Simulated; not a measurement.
input.yaml

```yaml
crystal:
  lattice:
    - [2.7474423295, 0.0, 0.0]
    - [-1.3737211647, 2.3793548528, 0.0]
    - [0.0, 0.0, 4.5975913544]
  atoms:
    - { symbol: Pd, position: [0.3333333333, 0.6666666667, 0.25] }
    - { symbol: Pd, position: [0.6666666667, 0.3333333333, 0.75] }
hamiltonian:
  xc: r2scan
  pseudopotentials:
    kind: paw
    paw:
      Pd: "pseudopotentials/Pd.paw"
basis:
  ecutwfc: 500
  fft_grid_basis: typed
kpoints:
  mp_grid: { grid: [22, 22, 11], shift: [0, 0, 0] }
magnetization:
  spin_polarized: false
scf:
  occupations: { method: fermi_dirac, width: 0.1 }
```

Terminal output

```
Engine: dft, x86_64-unknown-linux-gnu
Pseudopotentials: kind: paw
Pseudopotential: Pd, paw, valence charge 18, recommended cutoff 500 eV (meta_gga) 
Functional definition: r2SCAN
  parameter k0 = 0.174
  parameter k1 = 0.065
  parameter a1 = 4.9479
  exchange = r2scan_x(k0 = k0, k1 = k1, a1 = a1)
  correlation = r2scan_c
Crystal: 2 atoms, lattice volume = 30.055 Å³
Basis set: ecut = 500 eV, 749 PW (Γ), exchange–correlation on 96×96×144 points (64 copies of the dense FFT grid, shifted against one another)
Bands: 22, of which v1, the nominal top of the filled ones, is band 18 counted from 1 (17 counted from 0)
Symmetry: 24 space group operations
Space group: P63/mmc (ITA 194), of the structure as read, at distance tolerance 3.1e-5 Å
k-points: 312 of 5324
Non-local potential: Pd, projectors of the file, l = 0: 2, l = 1: 2, l = 2: 2, l = 3: 1
PAW form: soft (Blöchl's): semilocal exchange-correlation on the pseudo side does not see the compensation charge
PAW frozen core: Pd, regenerated for the run's functional (the file was generated under x = pbe(κ = 0.804, μ = 0.2195149727645171), c = pbe(β = 0.06672455060314922))
PAW one-centre angular grid: Pd, 590 points (default); XC on 160 Gauss nodes
Initial density: superposition of atomic densities (neutral atoms: chi_scale 0, normalization atom), corrected by the library's trained network
Initial wavefunctions: pseudopotential atomic-orbital guess
Functional: x = r2scan, c = r2scan; τ floored in thin density (d = 2e-4 eV/Å³)
SCF iter   1: F=—  HF=-13971.463103 eV  |F-HF|=—  |Δ(HF+E_count)|=         —  Δρ=2.08e-2  dr2=9.61e-2  dr2_τ=1.66e-2  ethr=1.77e-3  ⟨swp⟩=5.0  Hψ=28350  notcnv=0
SCF iter   2: F=—  HF=-13971.473995 eV  |F-HF|=—  |Δ(HF+E_count)|=   1.09e-2  Δρ=8.80e-3  dr2=8.11e-3  dr2_τ=2.14e-3  ethr=2.67e-4  ⟨swp⟩=1.8  Hψ=10361  notcnv=0
SCF iter   3: F=—  HF=-13971.476482 eV  |F-HF|=—  |Δ(HF+E_count)|=   2.49e-3  Δρ=4.18e-3  dr2=3.64e-3  dr2_τ=1.73e-4  ethr=2.25e-5  ⟨swp⟩=1.3  Hψ=8171  notcnv=0
SCF iter   4: F=—  HF=-13971.476294 eV  |F-HF|=—  |Δ(HF+E_count)|=   1.87e-4  Δρ=8.25e-4  dr2=1.97e-4  dr2_τ=7.17e-6  ethr=1.01e-5  ⟨swp⟩=2.2  Hψ=10106  notcnv=0
SCF iter   5: F=—  HF=-13971.476379 eV  |F-HF|=—  |Δ(HF+E_count)|=   8.51e-5  Δρ=2.44e-4  dr2=9.77e-6  dr2_τ=8.48e-7  ethr=5.48e-7  ⟨swp⟩=2.2  Hψ=11395  notcnv=0
SCF iter   6: F=—  HF=-13971.476390 eV  |F-HF|=—  |Δ(HF+E_count)|=   1.08e-5  Δρ=6.94e-5  dr2=1.11e-6  dr2_τ=4.28e-8  ethr=2.71e-8  ⟨swp⟩=2.0  Hψ=9529  notcnv=0
SCF iter   7: F=—  HF=-13971.476392 eV  |F-HF|=—  |Δ(HF+E_count)|=   1.42e-6  Δρ=2.20e-5  dr2=1.15e-7  dr2_τ=3.52e-9  ethr=3.08e-9  ⟨swp⟩=2.0  Hψ=9634  notcnv=0
SCF iter   8: F=-13971.476392 eV  HF=-13971.476392 eV  |F-HF|=3.72e-9  |Δ(HF+E_count)|=   1.67e-7  Δρ=3.14e-6  dr2=1.99e-9  dr2_τ=1.11e-10  ethr=2.78e-10  ⟨swp⟩=2.8  Hψ=14401  notcnv=0
SCF 1 converged in 8 iterations: F = -13971.476392 eV  dr2 = 1.99e-9
SCF converged after 8 iterations
Free energy (F): -13971.476392 eV
Harris-Foulkes:  -13971.476392 eV  (|F-HF|=3.72e-9)
Internal energy: -13971.343709 eV  (E = F + TS)
E sigma→0 (E₀):  -13971.410050 eV
Entropy (-TS):   -0.132683 eV (-66.341 meV/atom)
Fermi energy:    19.133053 eV
--- Per-component energies (eV) ---
  E_band       = -323.233608
  E_kinetic    = 1030.503151
  E_local      = -3560.643205  (includes V_loc(G=0)·N_el)
  E_nonlocal   = 435.704112
  E_hartree    = 1448.638535
  E_xc         = -320.334592
  E_vxc        = -464.529941  (∫ρ·V_xc dr)
  E_paw        = -7544.334534  (= ΣΔE_a)
  E_vpaw       = -695.688442  (= ΣTr[D̂ρ^β])
  E_aug_tail   = 0.000218  (compensation charges beyond the density's cutoff)
  E_vtau       = 34.142560  (kinetic-family band-sum trace: ∫τ·v_τ [+ j·A + Jᵃ·Aᵃ] dr)
  E_ewald      = -5459.973221
  E_core_change = -0.904173  (= ΣΔE_core)
  E_smearing   = -0.132683  (= −TS)
  E_closure    = 0.000000  (closes the sum)
  Σ components = -13971.476392   (vs F -13971.476392, Δ=0.00e0)
```

Command:

```sh
dft run input.yaml --threads 1 --pin off --max-ram 3584MiB --backend cpu --events-out ev --progress --plain --runs-dir out
```

On 1 thread of Intel(R) Xeon(R) Platinum 8259CL CPU @ 2.50GHz (Skylake/Cascade Lake) (shared host) this took about 29 s of wall time and 29 s of CPU time.
